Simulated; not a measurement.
# CdSe (element-swapped structure): how the settings move a single-point run

How sensitive is a single-point run of CdSe (element-swapped structure) to its settings? A reference run comes first, then four runs with altered input.

Program: an electronic-structure code. Level of theory: reference: DFT PBE, plane waves, PAW, scalar-relativistic, no spin polarisation. These are calculated values, not measurements.

### 1 The structure to begin with

It takes space group P6_3mc (No. 186, hexagonal). Conventional cell: a = 4.725 Å, b = 4.725 Å, c = 7.617 Å, α = 90.00°, β = 90.00°, γ = 120.00°. Se (site symmetry 3m) is surrounded by 4 Cd at 2.87 to 2.91 Å. Cd (site symmetry 3m) is surrounded by 4 Se at 2.87 to 2.91 Å.

Coordinates:

```
CELL_PARAMETERS angstrom
2.36253 4.09201 0.00000
-2.36253 4.09201 0.00000
0.00000 0.00000 7.61729
ATOMIC_POSITIONS crystal
Se 0.33330 0.33340 0.38200
Se 0.66660 0.66670 0.88200
Cd 0.33330 0.33340 0.00000
Cd 0.66660 0.66670 0.50000
```

### 2 Reference

The input, input.yaml:

```yaml
crystal:
  lattice:
    - [2.362526, 4.092013, 0.0]
    - [-2.362526, 4.092013, 0.0]
    - [0.0, 0.0, 7.617289]
  atoms:
    - { symbol: Se, position: [0.3333, 0.3334, 0.382] }
    - { symbol: Se, position: [0.6666, 0.6667, 0.882] }
    - { symbol: Cd, position: [0.3333, 0.3334, 0.0] }
    - { symbol: Cd, position: [0.6666, 0.6667, 0.5] }
  symmetry: { tolerance: 0.0003 }
kpoints:
  mp_grid: { grid: [5, 5, 3], shift: [0, 0, 0] }
magnetization:
  spin_polarized: false
scf:
  occupations: { method: methfessel_paxton, width: 0.0779 }
hamiltonian:
  pseudopotentials: { kind: paw }
  xc: pbe
basis:
  ecutwfc: 420
output:
  forces: true
  stress: true
  eigenvalues: true
```

Run with:

```bash
dft run input.yaml --threads 1 --pin off --max-ram 2560MiB --backend cpu --events-out ev --progress --plain --runs-dir out
```

Standard output, cut to the lines that bear on the results:

```text
Warning: the atoms were moved onto the symmetric positions of the space group found under crystal.symmetry.tolerance 3.0e-4 (fractional; no operation is sought that the atoms, as they stand in a round, miss by more than twice it, and no atom is moved by as much as it), and the run uses [...]
Warning: RAYON_NUM_THREADS=1 ignored (pool sized by the plan → 1); use --threads N
[...]
Pseudopotentials: kind: paw
Pseudopotential: Se, paw, valence charge 16, recommended cutoff 420 eV (normal), Se.paw
Pseudopotential: Cd, paw, valence charge 20, recommended cutoff 420 eV (normal), Cd.paw
Functional definition: PBE
[...]
Crystal: 4 atoms, lattice volume = 147.280 Å³
Basis set: ecut = 420 eV, 2863 PW (Γ), exchange–correlation on 64×64×108 points (8 copies of the dense FFT grid, shifted against one another)
Bands: 44, of which v1, the nominal top of the filled ones, is band 36 counted from 1 (35 counted from 0)
Symmetry: 12 space group operations
Space group: P63mc (ITA 186), of the structure as read, at distance tolerance 1.6e-3 Å
k-points: 10 of 75 (time reversal used)
[...]
SCF iter   1: F=—  HF=-27448.948769 eV  |F-HF|=—  |Δ(HF+E_count)|=         —  Δρ=1.18e-3  dr2=4.20e-3  ethr=1.77e-3  ⟨swp⟩=6.6  Hψ=1643  notcnv=0  defer=5
[...]
SCF iter   6: F=-27448.949084 eV  HF=-27448.949084 eV  |F-HF|=2.71e-8  |Δ(HF+E_count)|=   1.13e-6  S|Δr|=    0.00e0  Δρ=3.81e-6  dr2=2.43e-8  ethr=1.39e-10  ⟨swp⟩=7.6  Hψ=1726  notcnv=0
[...]
SCF converged after 6 iterations
Stability not checked: this state was not tested for a lower state beside it, because cold or Methfessel-Paxton smearing, or corrected tetrahedra, fill the levels in a way that the test cannot read (fill_not_monotonic; see scf.lower_state_search)
Free energy (F): -27448.949084 eV
[...]
E sigma→0 (E₀):  -27448.949101 eV
Entropy (-TS):   0.000070 eV (0.018 meV/atom)
Fermi energy:    4.220766 eV
Step filling:    the computed levels leave a gap of 0.0846 eV = 1.1 smearing widths at the electron count; against every level under it full and every level over it empty, smearing changes F+E_penalty+E_count by +0.179 meV and its σ→0 estimate by +0.161 meV
[...]
--- Forces (eV/Å), atoms counted from 1 ---
  atom   1  Se    -0.00000000     0.00000000    -0.05971152
  atom   2  Se     0.00000000    -0.00000000    -0.05971152
  atom   3  Cd    -0.00000000     0.00000000     0.05971036
  atom   4  Cd    -0.00000000     0.00000000     0.05971036
[...]
--- Stress (GPa, compression-positive) ---
       -5.872068       0.000000       0.000000
        0.000000      -5.872068      -0.000000
        0.000000       0.000000      -5.499929
  P = ⅓ Tr σ = -5.7480 GPa (-57.480 kbar)
--- Band table (eV; the first three rows and the last of 10) ---
[...]
```

It took 2.7 s on 1 thread of Intel Xeon 6975P-C (Granite Rapids), shared host; peak memory 0.42 GiB.

### 3 Changing settings: mp_grid.shift [0.5, 0.5, 0.5], dispersion d3bj, ecutwfc 450 eV

input.yaml, as its differences from that of step 2:

```diff
@@ -12,3 +12,3 @@
 kpoints:
-  mp_grid: { grid: [5, 5, 3], shift: [0, 0, 0] }
+  mp_grid: { grid: [5, 5, 3], shift: [0.5, 0.5, 0.5] }
 magnetization:
@@ -20,4 +20,5 @@
   xc: pbe
+  dispersion: d3bj
 basis:
-  ecutwfc: 420
+  ecutwfc: "450 eV"
 output:
```

Run with:

```bash
dft run input.yaml --threads 1 --pin off --max-ram 2560MiB --backend cpu --events-out ev --progress --plain --runs-dir out
```

Standard output, cut to the lines that bear on the results:

```text
Warning: the atoms were moved onto the symmetric positions of the space group found under crystal.symmetry.tolerance 3.0e-4 (fractional; no operation is sought that the atoms, as they stand in a round, miss by more than twice it, and no atom is moved by as much as it), and the run uses [...]
Warning: crystal.symmetry: narrowed to the stabiliser of the k-point mesh — unitary ops 12 → 4; excluded 8 operations that carry a point of the 5×5×3 mesh (shift [0.5, 0.5, 0.5]) off the mesh (the run samples exactly the mesh kpoints.mp_grid names, as under crystal.symmetry.detect: false, [...]
Warning: RAYON_NUM_THREADS=1 ignored (pool sized by the plan → 1); use --threads N
[...]
Pseudopotentials: kind: paw
Pseudopotential: Se, paw, valence charge 16, recommended cutoff 420 eV (normal), Se.paw
Pseudopotential: Cd, paw, valence charge 20, recommended cutoff 420 eV (normal), Cd.paw
Functional definition: PBE
[...]
Crystal: 4 atoms, lattice volume = 147.280 Å³
Basis set: ecut = 450 eV, 3177 PW (Γ), exchange–correlation on 72×72×108 points (8 copies of the dense FFT grid, shifted against one another)
[...]
SCF iter   7: F=-27449.901005 eV  HF=-27449.901005 eV  |F-HF|=9.21e-9  |Δ(HF+E_count)|=   2.43e-7  S|Δr|=    0.00e0  Δρ=2.17e-6  dr2=9.45e-9  ethr=1.39e-10  ⟨swp⟩=8.0  Hψ=3014  notcnv=0
[...]
SCF converged after 7 iterations
Stability not checked: this state was not tested for a lower state beside it, because cold or Methfessel-Paxton smearing, or corrected tetrahedra, fill the levels in a way that the test cannot read (fill_not_monotonic; see scf.lower_state_search)
Free energy (F): -27449.901005 eV
[...]
E sigma→0 (E₀):  -27449.901005 eV
Fermi energy:    4.685237 eV
Step filling:    the computed levels leave a gap of 1.2497 eV = 16.0 smearing widths at the electron count; against every level under it full and every level over it empty, smearing changes F+E_penalty+E_count by +2.72e-28 meV and its σ→0 estimate by -8.57e-27 meV
[...]
--- Forces (eV/Å), atoms counted from 1 ---
  atom   1  Se     0.00000000     0.00015662    -0.05924585
  atom   2  Se     0.00000000    -0.00015662    -0.05924585
  atom   3  Cd     0.00000000     0.00071881     0.05926280
  atom   4  Cd     0.00000000    -0.00071881     0.05926280
[...]
--- Stress (GPa, compression-positive) ---
       -7.057730       0.000000       0.000000
        0.000000      -7.114365       0.000000
        0.000000       0.000000      -6.726529
  P = ⅓ Tr σ = -6.9662 GPa (-69.662 kbar)
--- Band table (eV; the first three rows and the last of 18) ---
[...]
```

Wall time 4.8 s (1 thread of Intel Xeon 6975P-C (Granite Rapids), shared host); peak memory 0.47 GiB.

The energy moves by -238.0 meV/atom, nearly all of it the dispersion term itself (-232.8 meV/atom); that offset belongs to the model and is no gain or loss of stability; the pressure goes from -5.7 to -7.0 GPa and the gap on the mesh goes from 0.08 to 1.25 eV.

### 4 Changing settings: chi_scale 0.1, lower_state_search light

input.yaml, as its differences from that of step 2:

```diff
@@ -17,2 +17,4 @@
   occupations: { method: methfessel_paxton, width: 0.0779 }
+  initial_density: { chi_scale: 0.1 }
+  lower_state_search: light
 hamiltonian:
```

Run with:

```bash
dft run input.yaml --threads 1 --pin off --max-ram 2560MiB --backend cpu --events-out ev --progress --plain --runs-dir out
```

Standard output, cut to the lines that bear on the results:

```text
Warning: the atoms were moved onto the symmetric positions of the space group found under crystal.symmetry.tolerance 3.0e-4 (fractional; no operation is sought that the atoms, as they stand in a round, miss by more than twice it, and no atom is moved by as much as it), and the run uses [...]
Warning: RAYON_NUM_THREADS=1 ignored (pool sized by the plan → 1); use --threads N
[...]
Pseudopotentials: kind: paw
Pseudopotential: Se, paw, valence charge 16, recommended cutoff 420 eV (normal), Se.paw
Pseudopotential: Cd, paw, valence charge 20, recommended cutoff 420 eV (normal), Cd.paw
Functional definition: PBE
[...]
Crystal: 4 atoms, lattice volume = 147.280 Å³
Basis set: ecut = 420 eV, 2863 PW (Γ), exchange–correlation on 64×64×108 points (8 copies of the dense FFT grid, shifted against one another)
Bands: 44, of which v1, the nominal top of the filled ones, is band 36 counted from 1 (35 counted from 0)
Symmetry: 12 space group operations
Space group: P63mc (ITA 186), of the structure as read, at distance tolerance 1.6e-3 Å
[...]
SCF converged after 9 iterations
Stability not checked: this state was not tested for a lower state beside it, because cold or Methfessel-Paxton smearing, or corrected tetrahedra, fill the levels in a way that the test cannot read (fill_not_monotonic; see scf.lower_state_search)
Free energy (F): -27448.949084 eV
[...]
E sigma→0 (E₀):  -27448.949101 eV
Entropy (-TS):   0.000069 eV (0.017 meV/atom)
Fermi energy:    4.220733 eV
Step filling:    the computed levels leave a gap of 0.0845 eV = 1.1 smearing widths at the electron count; against every level under it full and every level over it empty, smearing changes F+E_penalty+E_count by +0.179 meV and its σ→0 estimate by +0.161 meV
[...]
--- Forces (eV/Å), atoms counted from 1 ---
  atom   1  Se    -0.00000000     0.00000000    -0.05970156
  atom   2  Se     0.00000000     0.00000000    -0.05970156
  atom   3  Cd    -0.00000000     0.00000000     0.05968136
  atom   4  Cd     0.00000000    -0.00000000     0.05968136
[...]
--- Stress (GPa, compression-positive) ---
       -5.872108       0.000000       0.000000
        0.000000      -5.872108      -0.000000
       -0.000000       0.000000      -5.500022
  P = ⅓ Tr σ = -5.7481 GPa (-57.481 kbar)
--- Band table (eV; the first three rows and the last of 10) ---
[...]
```

Run time: 3.4 s. Hardware: 1 thread of Intel Xeon 6975P-C (Granite Rapids), shared host; peak memory 0.41 GiB.

The changed input (start and search for lower states) leaves the energy the same to the digits printed. Cost: 9 SCF cycles against 6.

### 5 Changing settings: occupations.method tetrahedron_uncorrected, width left out

input.yaml, as its differences from that of step 2:

```diff
@@ -16,3 +16,3 @@
 scf:
-  occupations: { method: methfessel_paxton, width: 0.0779 }
+  occupations: { method: tetrahedron_uncorrected }
 hamiltonian:
@@ -26 +26,5 @@
   eigenvalues: true
+  write_density: true
+  write_potential: true
+  elf: true
+  volumetric_format: npy
```

Run with:

```bash
dft run input.yaml --threads 1 --pin off --max-ram 2560MiB --backend cpu --events-out ev --progress --plain --runs-dir out
```

Standard output, cut to the lines that bear on the results:

```text
Warning: the atoms were moved onto the symmetric positions of the space group found under crystal.symmetry.tolerance 3.0e-4 (fractional; no operation is sought that the atoms, as they stand in a round, miss by more than twice it, and no atom is moved by as much as it), and the run uses [...]
Warning: RAYON_NUM_THREADS=1 ignored (pool sized by the plan → 1); use --threads N
band count auto-derived: 45 (N_el = 72.0; filled up to band 36; 44 by the electrons, moments and atoms)
[...]
Pseudopotentials: kind: paw
Pseudopotential: Se, paw, valence charge 16, recommended cutoff 420 eV (normal), Se.paw
Pseudopotential: Cd, paw, valence charge 20, recommended cutoff 420 eV (normal), Cd.paw
Functional definition: PBE
[...]
Crystal: 4 atoms, lattice volume = 147.280 Å³
Basis set: ecut = 420 eV, 2863 PW (Γ), exchange–correlation on 64×64×108 points (8 copies of the dense FFT grid, shifted against one another)
Bands: 45, of which v1, the nominal top of the filled ones, is band 36 counted from 1 (35 counted from 0)
Symmetry: 12 space group operations
Space group: P63mc (ITA 186), of the structure as read, at distance tolerance 1.6e-3 Å
k-points: 10 of 75 (time reversal used)
[...]
SCF iter   1: F=—  HF=-27448.948917 eV  |F-HF|=—  |Δ(HF+E_count)|=         —  Δρ=1.15e-3  dr2=3.93e-3  ethr=1.77e-3  ⟨swp⟩=6.3  Hψ=1668  notcnv=0
[...]
SCF iter   7: F=-27448.949261 eV  HF=-27448.949261 eV  |F-HF|=4.73e-9  |Δ(HF+E_count)|=   1.31e-7  Δρ=1.25e-6  dr2=4.52e-9  ethr=1.39e-10  ⟨swp⟩=10.3  Hψ=2564  notcnv=0
[...]
SCF converged after 7 iterations
Free energy (F): -27448.949261 eV
[...]
E sigma→0 (E₀):  -27448.949261 eV
Fermi energy:    4.183394 eV
[...]
--- Forces (eV/Å), atoms counted from 1 ---
  atom   1  Se     0.00000000    -0.00000000    -0.05981834
  atom   2  Se     0.00000000     0.00000000    -0.05981834
  atom   3  Cd     0.00000000     0.00000000     0.05982935
  atom   4  Cd     0.00000000    -0.00000000     0.05982935
[...]
--- Stress (GPa, compression-positive) ---
       -5.882732       0.000000       0.000000
        0.000000      -5.882732      -0.000000
       -0.000000       0.000000      -5.489102
  P = ⅓ Tr σ = -5.7515 GPa (-57.515 kbar)
--- Band table (eV; the first three rows and the last of 10) ---
[...]
```

Run time: 3.2 s. Hardware: 1 thread of Intel Xeon 6975P-C (Granite Rapids), shared host; peak memory 0.42 GiB.

Changing the smearing leaves the energy as it was (0.0 meV/atom).

### 6 A run with other settings

input.yaml, as its differences from that of step 2:

```diff
@@ -16,3 +16,5 @@
 scf:
-  occupations: { method: methfessel_paxton, width: 0.0779 }
+  occupations: { method: fermi_dirac, width: 0.3 }
+  n_extra_bands: 0
+  max_iter: 100
 hamiltonian:
```

Run with:

```bash
dft run input.yaml --threads 1 --pin off --max-ram 2560MiB --backend cpu --events-out ev --progress --plain --runs-dir out
```

Standard output:

```text
Error: inconsistent input (scf.n_extra_bands, scf.occupations.method): n_bands = 36 leaves no empty band above the 36 bands per channel that the deck's 72 electrons occupy, and the occupations search for the Fermi level (a smearing at a finite width, or tetrahedra): a level found among occupied bands alone can fill a metal as an insulator; raise scf.n_extra_bands until at least 37 bands are solved (omitted, it auto-derives to 48) (see scf.n_extra_bands in the input reference)
```

Run time: 0.08 s. Hardware: 1 thread of Intel Xeon 6975P-C (Granite Rapids), shared host; peak memory 0.09 GiB.

### 7 Why it ended so

The program refused the input before any cycle. Its message: «inconsistent input (scf.n_extra_bands, scf.occupations.method): n_bands = 36 leaves no empty band above the 36 bands per channel that the deck's 72 electrons occupy ...»

Look at the input: scf.occupations.method is fermi_dirac; scf.occupations.width is 0.3; scf.n_extra_bands is 0. Too few bands are solved: occupations with a smearing or a moment need empty bands above the filled ones.

What to do: delete scf.n_extra_bands (the default then holds) and set scf.occupations.method to methfessel_paxton and scf.occupations.width to 0.0779.

### 8 All runs together

| run | ending | energy change | pressure (GPa) | gap (eV) | force (eV/Å) | cycles | time |
| --- | --- | --- | --- | --- | --- | --- | --- |
| reference | converged | 0 | -5.7 | 0.08 | 0.06 | 6 | 2.7 s |
| 1: mp_grid.shift [0.5, 0.5, 0.5], dispersion d3bj, ecutwfc 450 eV | converged | -238.0 meV/atom (offset of the dispersion model) | -7.0 | 1.25 | 0.06 | 7 | 4.8 s |
| 2: chi_scale 0.1, lower_state_search light | converged | 0.0 meV/atom | -5.7 | 0.08 | 0.06 | 9 | 3.4 s |
| 3: occupations.method tetrahedron_uncorrected, width left out | converged | 0.0 meV/atom (σ→0) | -5.8 | 0.08 | 0.06 | 7 | 3.2 s |
| 4: occupations.method fermi_dirac, occupations.width 0.3, n_extra_bands 0 | refused | - | - | - | - | - | 0.08 s |

Times don't compare one to one where runs were asked for different outputs or read a saved state (see the inputs); cycles may leave out searches for a lower state.

Residual by cycle in the longest SCF loop of each run; runs are numbered as in the table. The quantity is the density residual dr2, in eV.

```
cycle  reference    run 1    run 2    run 3
    1     0.0042  0.00544      3.9  0.00393
    2     9.2e-4  0.00106     4.68   6.9e-4
    3     3.6e-5   2.7e-5   0.0567   1.8e-5
    4     2.2e-6   1.2e-5  0.00383   7.6e-6
    5     2.3e-7   2.8e-6   2.7e-4   1.4e-6
    6     2.4e-8   2.4e-7   6.7e-5   1.4e-7
    7          -   9.5e-9   1.0e-5   4.5e-9
    8          -        -   5.4e-7        -
    9          -        -   4.8e-8        -
```

What this shows: Of the converged runs whose energies compare with the reference's, none moves it noticeably. The pressure spans -7.0 to -5.7 GPa over the reference and the converged variants. The gap spans 0.08 to 1.25 eV over the reference and the converged variants (gaps read on unlike meshes, which can miss the band edges). 1 of the 4 altered inputs did not end normally.

The reference is no final answer either: its mesh is coarse for a cell with so small a gap or none; the structure is made up and not relaxed.

The gaps are Kohn-Sham values of a semilocal functional, not quasiparticle or optical gaps. Such gaps usually fall short of the measured ones.
